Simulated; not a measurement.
Relaxation: YbP

Launch command:

```bash
dft run input.yaml --threads 2 --pin off --max-ram 4096MiB --backend cpu --events-out ev --progress --plain --runs-dir out
```

input.yaml:

```yaml
crystal:
  lattice:
    - [3.904863, 0.0, 0.0]
    - [-2.044961, 3.359728, 0.0]
    - [0.0, 0.0, 21.868165]
  atoms:
    - { symbol: Yb, position: [0.457614, 0.567831, 0.021833], spin: 1.0 }
    - { symbol: Yb, position: [0.08372, 0.926947, 0.1808], spin: 1.0 }
    - { symbol: Yb, position: [0.865232, 0.347442, 0.331429], spin: 1.0 }
    - { symbol: P, position: [0.763889, 0.238562, 0.115683], spin: 0.0 }
    - { symbol: P, position: [0.448104, 0.604443, 0.247189], spin: 0.0 }
    - { symbol: P, position: [0.025955, 0.859896, 0.40779], spin: 0.0 }
kpoints:
  mp_grid: { grid: [5, 5, 1], shift: [0.0, 0.0, 0.0] }
magnetization:
  spin_polarized: true
scf:
  occupations: { method: fermi_dirac }
  lower_state_search: "off"
hamiltonian:
  pseudopotentials: { kind: paw }
  xc: r2scan
  hubbard:
    projectors: all-electron-ortho-atomic
    sites: [{ species: Yb, l: f, u_eff: 4.76 }]
basis:
  ecutwfc: 500
  fft_grid_basis: typed
relax:
  max_steps: 60
  f_tol: 0.03
output:
  forces: true
  stress: true
  eigenvalues: true
  populations: true
  elf: true
  write_potential: true
  volumetric_format: npy
  dos:
    e_range: [-12, 8]
    de: 0.05
    projected: { site_lists: { P: [P], Yb: [Yb] } }
    method: { smearing: { sigma: 0.1, scheme: gaussian } }
  bader: false
checkpoint:
  read: saved_state
```

Origin of the cell: a slab in vacuum, so it need not be a known compound.

The smearing width isn't typed, so it takes its default of 0.1 eV.

The saved state is a converged single point of the same cell, with its larger moments on Yb2 up, Yb3 up, P6 up.

Steps:

```csv
step,ΔF (meV/atom),max force component (eV/Å),SCF iterations,step was
1,0.0,2.599,44,accepted
2,-180.0,1.132,13,accepted
3,-232.8,0.331,18,accepted
4,-237.7,0.115,17,accepted
5,-239.9,0.097,112,accepted
6,-236.4,0.311,22,rejected
7,-240.0,0.056,23,accepted
8,-240.1,0.018,14,accepted
9,-240.1,0.017,9,accepted
```

The starting structure.

Space group P1 (No. 1); the run's cell has a = 3.905 Å, b = 3.933 Å, c = 21.868 Å, α = 90.00°, β = 90.00°, γ = 121.33°. Shortest distances: P–Yb 2.44 Å, P–P 3.58 Å.

The relaxed structure.

Space group P1 (No. 1); the run's cell has a = 3.905 Å, b = 3.933 Å, c = 21.868 Å, α = 90.00°, β = 90.00°, γ = 121.33°. Shortest distances: P–Yb 2.68 Å.

```
CELL_PARAMETERS angstrom
3.90486 0.00000 0.00000
-2.04496 3.35973 0.00000
0.00000 0.00000 21.86817
ATOMIC_POSITIONS crystal
Yb 0.45073 0.58910 0.03690
Yb 0.10973 0.92372 0.18147
Yb 0.76990 0.25778 0.32914
P 0.77880 0.25703 0.10393
P 0.43930 0.59118 0.25341
P 0.09605 0.92631 0.39988
```

```
Free energy lowered by                                  : 240.1 meV/atom
Final pressure                                          : 0.97 GPa
Relaxation steps listed                                 : 9
Site moments at the end (small spheres, which read low) : Yb2 +0.8, Yb3 +1.0, P6 +0.6 μB
Total moment                                            : 2.59 μB
```

Caveats: no dipole correction across the slab; no spin-orbit coupling, though heavy elements are present; stress and pressure are means over slab and vacuum; the SCF threshold is looser than advised for a stress; the exchange-correlation potential is rough where the density is thin; the k mesh is coarse if the cell is a metal; the magnetic state was chosen at the start cell and may not be the lowest after relaxing; the program can leave such a cell on a higher state.

Time: 3100 s of wall time on 2 CPU thread(s) of a shared host, from a saved density.
